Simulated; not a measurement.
## GdBPd3 with scf.algorithm changed

All numbers are calculated (PBE, collinear spin, no spin-orbit coupling; PAW set soft_2, 420 eV, k-mesh 8×8×8), not measured. These are the settings of the reference run.

Cell:

```
Gd Pd B
1.0
     4.33731    0.00000    0.00000
     0.00000    4.33731    0.00000
     0.00000    0.00000    4.33731
Gd Pd B
1 3 1
Direct
  0.00000 0.00000 0.00000
  0.00000 0.50000 0.50000
  0.50000 0.00000 0.50000
  0.50000 0.50000 0.00000
  0.50000 0.50000 0.50000
```

The reference run of this cell is solved again as a single point with these keys changed:

| key | reference run | changed run |
| --- | --- | --- |
| scf.algorithm | not typed | density_mixing |

Q: Does this change matter?

A: 

```
                                    quantity  reference run  changed run
energy, changed less reference (meV an atom)              0          0.0
                              pressure (GPa)            0.0          0.0
                        largest force (eV/Å)           0.00         0.00
                        gap on the mesh (eV)           0.00         0.00
                     moment of the cell (μB)           7.07         7.07
```

The results hardly move, so this setting matters little here, or the typed value is the one that the program takes anyway. It took 19 iterations.

Caveats: the reference run: Gd without a U keeps its half-filled shell, but its 4f levels lie too near the Fermi level; the reference run: open f or d shells may hold a state above the lowest; a single point, atoms not relaxed again.

Of two timed runs behind this (inputs of 5 atoms), the shorter took 4.3 s of wall time and the longer 11 s, on 8 threads of Arm Neoverse V1. Of these: PBE cell relaxation, 11 s. Launch command: `dft run input.yaml --threads 8 --pin off --max-ram 14336MiB --backend cpu --events-out ev --progress --plain --runs-dir out`. The hosts were shared with other jobs. The program was a development build.
